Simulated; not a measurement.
The cell below belongs to a search over invented structures; it isn't taken from experiment.

Input and command of a plane-wave DFT calculation:

```yaml
crystal:
  lattice:
    - [2.95334831, -3.17957079, 0.0]
    - [2.95334831, 3.17957079, 0.0]
    - [-1.19441782, 0.0, 5.65890399]
  atoms:
    - { symbol: Ga, position: [0.01054001, 0.01054, 0.23495001] }
    - { symbol: Ga, position: [0.98946, 0.98945999, 0.76504999] }
    - { symbol: Sb, position: [0.43871001, 0.18263, 0.57810003] }
    - { symbol: Sb, position: [0.81737, 0.56128999, 0.42189997] }
basis:
  ecutwfc: 420
kpoints:
  mp_grid: { grid: [4, 4, 4] }
hamiltonian:
  xc: pbe
scf:
  occupations: { method: gaussian, width: 0.1 }
  lower_state_search: "off"
output:
  forces: true
  stress: true
  eigenvalues: true
relax:
  adjacent_minimum: "off"
  f_tol: 0.04
  max_steps: 70
  cell: { stress_tol: 0.4 }
```

```bash
dft run input.yaml --threads 1 --pin off --max-ram 2560MiB --backend cpu --events-out ev --progress --plain --runs-dir out
```

Processor: Arm Neoverse V2, 1 thread, on a host shared with other jobs.

Problem. How long does it run, and how much memory does it take?

Solution. About 3 min, peak memory 0.41 GiB. It solves 34 bands at 24 k points (after reduction by symmetry) with about 2161 plane waves (on the last cell), in 149 SCF iterations over 22 ionic steps.
